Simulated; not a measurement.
Computed with DFT PBE, scalar-relativistic, plane waves, PAW. Cutoff 420 eV, Γ-centred meshes of about 0.25 Å⁻¹ or finer for metals and 0.3 Å⁻¹ for insulators (2π included), Gaussian smearing. No spin polarisation.

A search for SiGe₂ relaxed 43 candidates briefly (structure types from databases with the species swapped, cells proposed by chemical analogy and random cells on Wyckoff sites, of up to 6 atoms) and refined the best few, then tested the leader with random kicks.

The zero of energy is the elements' standard structures at the same level; no fitted shifts are applied.

Question: What did the search find?

Answer: Space group Imma (No. 74), orthorhombic, a = 3.994 Å, b = 11.992 Å, c = 5.655 Å. Si has 2 Si at 2.40 Å and 2 Ge at 2.43 Å; around Ge lie 1 Si at 2.43 Å and 3 Ge at 2.47–2.49 Å. It came from a cell proposed by chemical analogy (Imma). The next of the refined candidates, in Imma (No. 74), is level with it within the noise. Its energy over the elements is +0.012 eV/atom, and it has a gap of 0.41 eV on the mesh. Its phonons weren't computed. With its atoms moved at random it came back.

```cif
data_structure
_symmetry_space_group_name_H-M 'Imma'
_symmetry_Int_Tables_number 74
_cell_length_a 3.9943
_cell_length_b 11.9918
_cell_length_c 5.6549
_cell_angle_alpha 90.000
_cell_angle_beta 90.000
_cell_angle_gamma 90.000
_cell_volume 270.86
loop_
_atom_site_label
_atom_site_type_symbol
_atom_site_symmetry_multiplicity
_atom_site_Wyckoff_symbol
_atom_site_fract_x
_atom_site_fract_y
_atom_site_fract_z
_atom_site_occupancy
Si1 Si 4 e 0.50000 0.25000 0.63297 1
Ge1 Ge 8 h 0.00000 0.41332 0.12076 1
```

It is the lowest that this search found, not a proven ground state; larger cells weren't tried, and a mixture of other phases may lie lower. Kohn–Sham gaps at this level usually fall short of measured ones. The runs of the search kept here took about 250 CPU minutes on Intel(R) Xeon(R) Processor @ 2.50GHz (Skylake/Cascade Lake), a shared host. Some candidate types were left out of the draw beforehand, so a known form may be missing.

The cell is an ordered diamond-type lattice: its coordinates place every atom in a tetrahedral network, with one silicon layer alternating with two germanium layers along a ⟨110⟩ direction of the parent cube. The bonds lengthen from Si–Si at 2.40 Å through Si–Ge to Ge–Ge, following the larger covalent radius of germanium. A shared lattice can't give each pair its preferred length, so silicon bonds are probably stretched and germanium bonds compressed.

With both elements in the same group and close in electronegativity, little ionic or charge-transfer energy is available to repay that strain, which fits the slightly positive energy of +0.012 eV/atom. This ordering is therefore not favoured over the separated elements at zero temperature. That agrees with the known behaviour of Si–Ge, which forms a continuous solid solution stabilised by configurational entropy rather than a bulk ordered compound. The gap of 0.41 eV suggests a semiconductor, but doesn't show whether zone folding has made it direct.
